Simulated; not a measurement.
# LuAsO4 (zircon): other levels of theory at one geometry

Task: rerun one cell of LuAsO4 (zircon) with changes to the functional and spin–orbit coupling, and weigh what each level gives against its time.

Method: DFT at several levels, plane waves, PAW.

1 further run of the same task is left out (it didn't finish).

## (1) The structure to begin with

It takes space group I4_1/amd (No. 141, tetragonal). Conventional cell: a = 7.050 Å, b = 7.050 Å, c = 6.290 Å, α = 90.00°, β = 90.00°, γ = 90.00°. As (site symmetry -4m2) has 4 O at 1.71 Å as nearest neighbours. Lu (site symmetry -4m2) has 8 O at 2.28 to 2.39 Å as nearest neighbours. O (site symmetry m) is surrounded by 1 As at 1.71 Å and 2 Lu at 2.28 to 2.39 Å.

Coordinates:

```cif
data_structure
_symmetry_space_group_name_H-M 'P 1'
_symmetry_Int_Tables_number 1
_cell_length_a 5.8939
_cell_length_b 5.8939
_cell_length_c 5.8939
_cell_angle_alpha 106.541
_cell_angle_beta 106.541
_cell_angle_gamma 115.505
_cell_volume 156.29
loop_
_atom_site_label
_atom_site_type_symbol
_atom_site_fract_x
_atom_site_fract_y
_atom_site_fract_z
_atom_site_occupancy
As1 As 0.50000 0.50000 0.00000 1
As2 As 0.25000 0.75000 0.50000 1
Lu1 Lu 0.75000 0.25000 0.50000 1
Lu2 Lu 0.00000 0.00000 0.00000 1
O1 O 0.13848 0.32070 0.81778 1
O2 O 0.61152 0.92930 0.68222 1
O3 O 0.24708 0.92930 0.31778 1
O4 O 0.50292 0.32070 0.18222 1
O5 O 0.67930 0.86152 0.18222 1
O6 O 0.07070 0.75292 0.68222 1
O7 O 0.07070 0.38848 0.31778 1
O8 O 0.67930 0.49708 0.81778 1
```

An earlier run at PBE left this cell at 13.024 Å³/atom and 0.02 GPa (6×6×6 mesh), gap on the mesh 3.67 eV.

Levels to run: PBE+SOC; r²SCAN; PBEsol; LDA. Hardware: 4 threads of Intel Xeon Gold 6455B (Sapphire Rapids), shared host.

## (2) PBE+SOC

input.yaml reads:

```yaml
crystal:
  lattice:
    - [-3.5247606366, 3.5247606366, 3.1448378908]
    - [3.5247606366, -3.5247606366, 3.1448378908]
    - [3.5247606366, 3.5247606366, -3.1448378908]
  atoms:
    - { symbol: As, position: [0.5, 0.5, 0.0] }
    - { symbol: As, position: [0.25, 0.75, 0.5] }
    - { symbol: Lu, position: [0.75, 0.25, 0.5] }
    - { symbol: Lu, position: [0.0, 0.0, 0.0] }
    - { symbol: O, position: [0.1384754581, 0.3206963743, 0.8177790838] }
    - { symbol: O, position: [0.6115245419, 0.9293036257, 0.6822209162] }
    - { symbol: O, position: [0.2470827095, 0.9293036257, 0.3177790838] }
    - { symbol: O, position: [0.5029172905, 0.3206963743, 0.1822209162] }
    - { symbol: O, position: [0.6793036257, 0.8615245419, 0.1822209162] }
    - { symbol: O, position: [0.0706963743, 0.7529172905, 0.6822209162] }
    - { symbol: O, position: [0.0706963743, 0.3884754581, 0.3177790838] }
    - { symbol: O, position: [0.6793036257, 0.4970827095, 0.8177790838] }
basis:
  ecutwfc: 420
  ecutrho_ratio: 4
kpoints:
  mp_grid: { grid: [6, 6, 6] }
hamiltonian:
  xc: pbe
scf:
  occupations: { method: gaussian, width: 0.05 }
output:
  forces: true
  stress: true
  eigenvalues: true
  populations: true
  hubbard: { sites: [{ species: Lu, l: f }] }
  dos: { projected: true, de: 0.02 }
  write_density: true
  write_potential: true
  elf: true
  volumetric_format: npy
magnetization:
  noncollinear: true
  spin_orbit: true
```

On the command line:

```sh
dft run input.yaml --threads 4 --pin off --max-ram 8192MiB --backend cpu --events-out ev --progress --plain --runs-dir out
```

Output:

```text
Warning: RAYON_NUM_THREADS=4 ignored (pool sized by the plan → 4); use --threads N
Lu: projections on atomic orbitals take those of the free atom [Kr 4d10] 4f14 5s2 5p6 5d1 6s2, of charge +0.00 (hamiltonian.pseudopotentials.projection_atoms); the dataset's partial waves leave at most 6.8e-7 of an orbital's norm unspanned inside its sphere
Engine: dft, x86_64-unknown-linux-gnu
Pseudopotentials: kind: paw_fr
Pseudopotential: As, paw_fr, valence charge 15, recommended cutoff 420 eV (normal), As.paw#standard-fr
Pseudopotential: Lu, paw_fr, valence charge 25, recommended cutoff 420 eV (normal), Lu.paw#standard-fr
Pseudopotential: O, paw_fr, valence charge 6, recommended cutoff 420 eV (normal), O.paw#standard-fr
Functional definition: PBE
  parameter kappa = 0.804
  parameter beta = 0.06672455060314922
  exchange = pbe_x(kappa = kappa, mu = beta*pi^2/3)
  correlation = pbe_c(beta = beta)
non-collinear run that drives no moment, with spin-orbit: no starting moment large enough to seed its density (crystal.atoms[].spin), no starting occupations that ask for one, no magnetisation constraint and no magnetic field, so the semilocal B_xc is pinned to zero
Crystal: 12 atoms, lattice volume = 156.285 Å³
Basis set: ecut = 420 eV, 3079 PW (Γ), exchange–correlation on 80×80×80 points (8 copies of the dense FFT grid, shifted against one another)
Bands: 154, of which v1, the nominal top of the filled ones, is band 128 counted from 1 (127 counted from 0)
Symmetry: 16 space group operations + 16 with time reversal
Magnetic group: BNS 141.552 (UNI 1212), of the structure as read, at distance tolerance 5.4e-5 Å
k-points: 30 of 216
Projection manifold: j_resolved (fully-relativistic pseudo-atomic orbitals)
Non-local potential: As, projectors of the file, l = 0: 2, l = 1: 4, l = 2: 6, l = 3: 2
Non-local potential: Lu, projectors of the file, l = 0: 3, l = 1: 4, l = 2: 4, l = 3: 6
Non-local potential: O, projectors of the file, l = 0: 2, l = 1: 4, l = 2: 2
PAW form: soft (Blöchl's): semilocal exchange-correlation on the pseudo side does not see the compensation charge
PAW one-centre angular grid: As, 590 points (default); XC on 64 Gauss nodes
PAW one-centre angular grid: Lu, 590 points (default); XC on 64 Gauss nodes
PAW one-centre angular grid: O, 110 points (default); XC on 64 Gauss nodes
Initial density: superposition of atomic densities (chi_scale 0.1, normalization cell, long waves kept (reshape's long-wave potential 0.03 eV rms))
Initial wavefunctions: pseudopotential atomic-orbital guess
Functional: x = pbe(κ = 0.804, μ = 0.2195149727645171), c = pbe(β = 0.06672455060314922)
SCF iter   1: F=—  HF=-43769.551271 eV  |F-HF|=—  |Δ(HF+E_count)|=         —  Δρ=1.06e-1  dr2=3.13e1  dr2_m=0.00e0 (ungated)  ethr=3.10e-3  |M|=0.00e0 ∫|m|=0.00e0 μB  |m|>n=0.0e0 m-floor=0.0e0 τ_xc=0.0e0  β_m=0.30  ⟨swp⟩=6.0  Hψ=11670  notcnv=0  defer=68
preconditioner: auto → Resta (q_TF=auto, 2.639 Å⁻¹)  ε∞=4.0  [insulator: Δε(μ)=3.846 eV  Ē_g=18.892 eV  σ=0.050 eV  W_gap=1.00  n_scr=46 (ndim 8)  ℏωp=32.5 eV  f_vac=0.039  D(μ)=0.00/eV (n_scr^D=0)  ε∞_Penn≈4.0]
spin=Noncollinear: Resta preconditioning applied to the charge; magnetization (m_x, m_y, m_z) channels mix plain (no charge-response kernel on spin).
SCF iter   2: F=—  HF=-43763.271283 eV  |F-HF|=—  |Δ(HF+E_count)|=    6.28e0  Δρ=6.68e-2  dr2=1.21e1  dr2_m=0.00e0 (ungated)  ethr=3.10e-3  |M|=0.00e0 ∫|m|=0.00e0 μB  |m|>n=0.0e0 m-floor=0.0e0 τ_xc=0.0e0  β_m=0.49  ⟨swp⟩=3.9  Hψ=4847  notcnv=0  defer=598
SCF iter   3: F=—  HF=-43759.567941 eV  |F-HF|=—  |Δ(HF+E_count)|=    3.70e0  Δρ=2.58e-2  dr2=1.27e0  dr2_m=0.00e0 (ungated)  ethr=3.10e-3  |M|=0.00e0 ∫|m|=0.00e0 μB  |m|>n=0.0e0 m-floor=0.0e0 τ_xc=0.0e0  β_m=0.44  ⟨swp⟩=3.9  Hψ=4781  notcnv=0  defer=644
SCF iter   4: F=—  HF=-43759.108804 eV  |F-HF|=—  |Δ(HF+E_count)|=   4.59e-1  Δρ=1.16e-2  dr2=1.73e-1  dr2_m=0.00e0 (ungated)  ethr=9.92e-4  |M|=0.00e0 ∫|m|=0.00e0 μB  |m|>n=0.0e0 m-floor=0.0e0 τ_xc=0.0e0  β_m=0.72  ⟨swp⟩=3.2  Hψ=5287  notcnv=0  defer=660
SCF iter   5: F=—  HF=-43759.216415 eV  |F-HF|=—  |Δ(HF+E_count)|=   1.08e-1  Δρ=3.11e-3  dr2=2.14e-2  dr2_m=0.00e0 (ungated)  ethr=1.35e-4  |M|=0.00e0 ∫|m|=0.00e0 μB  |m|>n=0.0e0 m-floor=0.0e0 τ_xc=0.0e0  β_m=0.74  ⟨swp⟩=2.9  Hψ=6049  notcnv=0  defer=660
SCF iter   6: F=—  HF=-43759.199960 eV  |F-HF|=—  |Δ(HF+E_count)|=   1.65e-2  Δρ=2.55e-3  dr2=5.68e-3  dr2_m=0.00e0 (ungated)  ethr=1.68e-5  |M|=0.00e0 ∫|m|=0.00e0 μB  |m|>n=0.0e0 m-floor=0.0e0 τ_xc=0.0e0  β_m=0.67  ⟨swp⟩=3.0  Hψ=5138  notcnv=0  defer=660
SCF iter   7: F=—  HF=-43759.199444 eV  |F-HF|=—  |Δ(HF+E_count)|=   5.16e-4  Δρ=6.67e-4  dr2=8.81e-4  dr2_m=0.00e0 (ungated)  ethr=4.44e-6  |M|=0.00e0 ∫|m|=0.00e0 μB  |m|>n=0.0e0 m-floor=0.0e0 τ_xc=0.0e0  β_m=0.83  ⟨swp⟩=2.1  Hψ=3964  notcnv=0  defer=660
SCF iter   8: F=—  HF=-43759.200273 eV  |F-HF|=—  |Δ(HF+E_count)|=   8.29e-4  Δρ=3.38e-4  dr2=1.41e-4  dr2_m=0.00e0 (ungated)  ethr=6.88e-7  |M|=0.00e0 ∫|m|=0.00e0 μB  |m|>n=0.0e0 m-floor=0.0e0 τ_xc=0.0e0  β_m=0.83  ⟨swp⟩=3.0  Hψ=4527  notcnv=0  defer=660
SCF iter   9: F=—  HF=-43759.200344 eV  |F-HF|=—  |Δ(HF+E_count)|=   7.13e-5  Δρ=1.10e-4  dr2=1.51e-5  dr2_m=0.00e0 (ungated)  ethr=1.10e-7  |M|=0.00e0 ∫|m|=0.00e0 μB  |m|>n=0.0e0 m-floor=0.0e0 τ_xc=0.0e0  β_m=0.83  ⟨swp⟩=2.7  Hψ=4669  notcnv=0  defer=660
SCF iter  10: F=—  HF=-43759.200544 eV  |F-HF|=—  |Δ(HF+E_count)|=   1.99e-4  Δρ=2.56e-5  dr2=1.05e-6  dr2_m=0.00e0 (ungated)  ethr=1.18e-8  |M|=0.00e0 ∫|m|=0.00e0 μB  |m|>n=0.0e0 m-floor=0.0e0 τ_xc=0.0e0  β_m=0.91  ⟨swp⟩=2.4  Hψ=4175  notcnv=0  defer=660
SCF iter  11: F=-43759.200545 eV  HF=-43759.200545 eV  |F-HF|=4.28e-8  |Δ(HF+E_count)|=   1.41e-6  Δρ=5.69e-6  dr2=4.57e-8  dr2_m=0.00e0 (ungated)  ethr=7.81e-11  |M|=0.00e0 ∫|m|=0.00e0 μB  |m|>n=0.0e0 m-floor=0.0e0 τ_xc=0.0e0  ⟨swp⟩=20.5  Hψ=29474  notcnv=0
SCF 1 converged in 11 iterations: F = -43759.200545 eV  dr2 = 4.57e-8
SCF converged after 11 iterations
Magnetization: |M| = 0.0000 μB,  M = (+0.0000, +0.0000, +0.0000) μB
Absolute magnetization: 0.0000 μB (∫|m|)
  site 0: m = (+0.0000, +0.0000, +0.0000) μB, |m| = 0.0000 μB  (R = 0.71 Å)
  site 1: m = (+0.0000, +0.0000, +0.0000) μB, |m| = 0.0000 μB  (R = 0.71 Å)
  site 2: m = (+0.0000, +0.0000, +0.0000) μB, |m| = 0.0000 μB  (R = 0.94 Å)
  site 3: m = (+0.0000, +0.0000, +0.0000) μB, |m| = 0.0000 μB  (R = 0.94 Å)
  site 4: m = (+0.0000, +0.0000, +0.0000) μB, |m| = 0.0000 μB  (R = 0.71 Å)
  site 5: m = (+0.0000, +0.0000, +0.0000) μB, |m| = 0.0000 μB  (R = 0.71 Å)
  site 6: m = (+0.0000, +0.0000, +0.0000) μB, |m| = 0.0000 μB  (R = 0.71 Å)
  site 7: m = (+0.0000, +0.0000, +0.0000) μB, |m| = 0.0000 μB  (R = 0.71 Å)
  site 8: m = (+0.0000, +0.0000, +0.0000) μB, |m| = 0.0000 μB  (R = 0.71 Å)
  site 9: m = (+0.0000, +0.0000, +0.0000) μB, |m| = 0.0000 μB  (R = 0.71 Å)
  site 10: m = (+0.0000, +0.0000, +0.0000) μB, |m| = 0.0000 μB  (R = 0.71 Å)
  site 11: m = (+0.0000, +0.0000, +0.0000) μB, |m| = 0.0000 μB  (R = 0.71 Å)
Free energy (F): -43759.200545 eV
Harris-Foulkes:  -43759.200545 eV  (|F-HF|=4.28e-8)
Internal energy: -43759.200545 eV  (E = F + TS)
E sigma→0 (E₀):  -43759.200545 eV
Fermi energy:    9.742585 eV
--- Per-component energies (eV) ---
  E_band       = -649.663455
  E_kinetic    = 2444.625044
  E_local      = -20986.624077  (includes V_loc(G=0)·N_el)
  E_nonlocal   = 209.137846
  E_hartree    = 9123.034531
  E_xc         = -1182.609957
  E_vxc        = -1425.923789  (∫ρ·V_xc dr)
  E_paw        = -19732.217486  (= ΣΔE_a)
  E_vpaw       = 863.042304  (= ΣTr[D̂ρ^β])
  E_aug_tail   = 0.019814  (compensation charges beyond the density's cutoff)
  E_ewald      = -13634.566260
  E_smearing   = -0.000000  (= −TS)
  E_closure    = 0.000000  (closes the sum)
  Σ components = -43759.200545   (vs F -43759.200545, Δ=0.00e0)
--- Forces (eV/Å), atoms counted from 1 ---
  atom   1  As    -0.00000000    -0.00000000     0.00000000
  atom   2  As     0.00000000     0.00000000     0.00000000
  atom   3  Lu    -0.00000000    -0.00000000     0.00000000
  atom   4  Lu     0.00000000    -0.00000000     0.00000000
  atom   5  O     -0.00000000    -0.00614268    -0.00871895
  atom   6  O      0.00000000     0.00614268     0.00871895
  atom   7  O     -0.00000000    -0.00614268     0.00871895
  atom   8  O      0.00000000     0.00614268    -0.00871895
  atom   9  O      0.00614268    -0.00000000     0.00871895
  atom  10  O      0.00614268    -0.00000000    -0.00871895
  atom  11  O     -0.00614268     0.00000000    -0.00871895
  atom  12  O     -0.00614268    -0.00000000     0.00871895
  max |Σ_I F_I| component: 5.75e-18 eV/Å
--- Stress (GPa, compression-positive) ---
       -0.069366       0.000000       0.000000
        0.000000      -0.069366      -0.000000
       -0.000000       0.000000      -0.087599
  P = ⅓ Tr σ = -0.0754 GPa (-0.754 kbar)
--- Band table (eV; the first three rows and the last of 30) ---
  k-point 0: bands = ["-45.1095", "-45.1095", "-45.1039", "-45.1039", "-28.0152", "-28.0152", "-28.0149", "-28.0149", "-28.0142", "-28.0142", "-28.0142", "-28.0142", "-27.3265", "-27.3265", "-27.3261", "-27.3261", "-27.2741", "-27.2741", "-27.2740", "-27.2740", "-27.2688", "-27.2688", "-27.2687", "-27.2687", "-20.8884", "-20.8884", "-20.8430", "-20.8430", "-14.3117", "-14.3117", "-14.2085", "-14.2085", "-14.1724", "-14.1724", "-14.0377", "-14.0377", "-11.3801", "-11.3801", "-10.8459", "-10.8459", "-9.0858", "-9.0858", "-8.9728", "-8.9728", "-8.5729", "-8.5729", "-8.5634", "-8.5634", "-8.5415", "-8.5415", "-8.3726", "-8.3726", "-0.8337", "-0.8337", "0.2842", "0.2842", "2.5551", "2.5551", "2.9298", "2.9298", "3.0577", "3.0577", "3.4737", "3.4737", "4.2918", "4.2918", "4.4077", "4.4077", "4.4970", "4.4970", "5.1171", "5.1171", "5.1979", "5.1979", "5.3198", "5.3198", "5.3314", "5.3314", "5.3588", "5.3588", "5.4300", "5.4300", "5.4346", "5.4346", "5.5161", "5.5161", "5.8444", "5.8444", "5.8863", "5.8863", "6.2805", "6.2805", "6.5150", "6.5150", "6.5612", "6.5612", "6.7713", "6.7713", "6.7734", "6.7734", "6.8495", "6.8495", "6.9112", "6.9112", "7.0611", "7.0611", "7.1109", "7.1109", "7.1204", "7.1204", "7.2674", "7.2674", "7.4619", "7.4619", "7.4670", "7.4670", "7.5758", "7.5758", "7.5871", "7.5871", "7.6438", "7.6438", "7.6496", "7.6496", "7.7096", "7.7096", "7.9074", "7.9074", "11.5778", "11.5778", "13.6063", "13.6063", "14.7720", "14.7720", "14.8947", "14.8947", "15.3322", "15.3322", "15.5399", "15.5399", "15.5925", "15.5925", "15.6143", "15.6143", "15.7780", "15.7780", "16.2734", "16.2734", "16.5122", "16.5122", "17.0588", "17.0588", "17.1564", "17.1564"]
[... 3 lines left out ...]
--- Löwdin populations: 12 sites ---
  site symbol       q [e]
     0     As     13.0944
     1     As     13.0944
     2     Lu     23.8536
     3     Lu     23.8536
     4      O      6.6924
     5      O      6.6924
     6      O      6.6924
     7      O      6.6924
     8      O      6.6924
     9      O      6.6924
    10      O      6.6924
    11      O      6.6924
  spilling = 0.004413 (of n_electrons = 128.000000)
--- Occupation matrices: 2 shells (Löwdin-built; ε = 2.00e-2, provisional) ---
  Lu2 f_4F: site group D2d (-42m)
  Lu2 f_4F spinor Tr n = 13.9937  λ = 0.999 0.999 0.999 0.999 0.999 0.999 1.000 1.000 1.000 1.000 1.000 1.000 1.000 1.000  [14× z3 0.14 E1/2(0.57)]
  Lu3 f_4F: site group D2d (-42m)
  Lu3 f_4F spinor Tr n = 13.9937  λ = 0.999 0.999 0.999 0.999 0.999 0.999 1.000 1.000 1.000 1.000 1.000 1.000 1.000 1.000  [14× z3 0.14 E1/2(0.57)]
  Tr n, λ and their labels are of the run-group-symmetrised matrices; stabiliser: 32 of 32 elements of G0×{1,Θ} (closed), max defect 5.2e-15 at τ = 4.2e-3
```

It took 50 s on 4 threads of Intel Xeon Gold 6455B (Sapphire Rapids), shared host; peak memory 2.3 GiB.

Result: volume 13.024 Å³/atom, pressure -0.08 GPa, gap on the mesh 3.67 eV.

Counts of states by energy window, in eV from the valence-band top:

```
from  to  total   O 2p  Lu 4f  Lu 5d  As 4p  As 4s
  -7  -6   0.00   0.00   0.00   0.00   0.00   0.00
  -6  -5   1.61   1.09   0.01   0.12   0.24   0.00
  -5  -4   8.07   5.50   0.12   0.44   1.39   0.01
  -4  -3   2.51   1.70   0.10   0.09   0.46   0.01
  -3  -2  19.77   7.16  11.41   0.67   0.13   0.03
  -2  -1  16.48   9.09   6.47   0.57   0.07   0.01
  -1   0  23.56  13.02   9.85   0.33   0.10   0.01
   0   1   0.00   0.00   0.00   0.00   0.00   0.00
   1   2   0.00   0.00   0.00   0.00   0.00   0.00
   2   3   0.00   0.00   0.00   0.00   0.00   0.00
   3   4   0.02   0.00   0.00   0.00   0.00   0.01
   4   5   1.32   0.41   0.00   0.14   0.02   0.43
   5   6   2.66   1.01   0.00   0.30   0.07   0.88
   6   7   2.78   0.28   0.00   1.34   0.82   0.01
```

The projection uses the shells of the potentials' files: it has no valence p orbitals on Lu, so such weight is missing from the shares.

How the shells are filled (orbitals counted by the eigenvalues of the occupation matrices):

```
         shell     channel  electrons  over 0.8  0.2 to 0.8  under 0.2
Lu 4f (atom 3)  both spins      13.99        14           0          0
```

Axes a, b and c in the maps are those of this run's conventional cell (a, b, c = 7.050, 7.050, 6.290 Å).

Density in a lattice plane of the grid's cell (edges 7.05 and 6.29 Å, at 0.000 of the third edge), which holds As and Lu and O.

Ten even steps from '0' (0.03 e/Å³) to '9' (47.47 e/Å³):
```
430000000000000000000003
000000000000000000000000
000000000001210000000000
000000000014841000000000
000011000014841000011000
000011000001210000011000
000000000000000000000000
310000000000000000000001
730000000000000000000003
310000000000000000000001
000000000000000000000000
000000000000100000000000
000000000003530000000000
000000000003530000000000
000000000000100000000000
000000011000000011000000
430000011000000011000003
951000000000000000000015
```
Columns run along the first of these edges and rows up along the second, over one cell in 24 and 18 even steps from the bottom left corner. Atoms in the plane (fractional): As at (0.00, 0.50), As at (0.50, 0.25), Lu at (0.50, 0.75), Lu at (0.00, 0.00), O at (0.18, 0.68), O at (0.68, 0.07), O at (0.32, 0.07), O at (0.82, 0.68).

ELF in the same plane.

Ten even steps from '0' (0.02) to '9' (0.87):
```
999401588730003788510499
874100012124542121000147
211354200279997200245311
016999830599999503899961
138977971499999417977983
248735981279997218953784
357878982024542028987875
135788750000000005788753
314544200000000000244541
124321000011111000012342
333210000123332100001233
221100001343334310000112
100000123441114432100000
000002566641114666520000
210016988864346888961001
885128975784347757982158
999318954784148735981399
999505999983038999950599
```
Columns run along the first of these edges and rows up along the second, over one cell in 24 and 18 even steps from the bottom left corner. Atoms in the plane (fractional): As at (0.00, 0.50), As at (0.50, 0.25), Lu at (0.50, 0.75), Lu at (0.00, 0.00), O at (0.18, 0.68), O at (0.68, 0.07), O at (0.32, 0.07), O at (0.82, 0.68).

Both are smooth fields of the valence electrons: close to the nuclei they are not physical.

Maxima of ELF outside the ion cores: 0.86 beside O, off the lines to its neighbours, 0.6 Å from O; 0.86 in the shell around O, 0.7 Å from O.

[end of part 1 of 2]
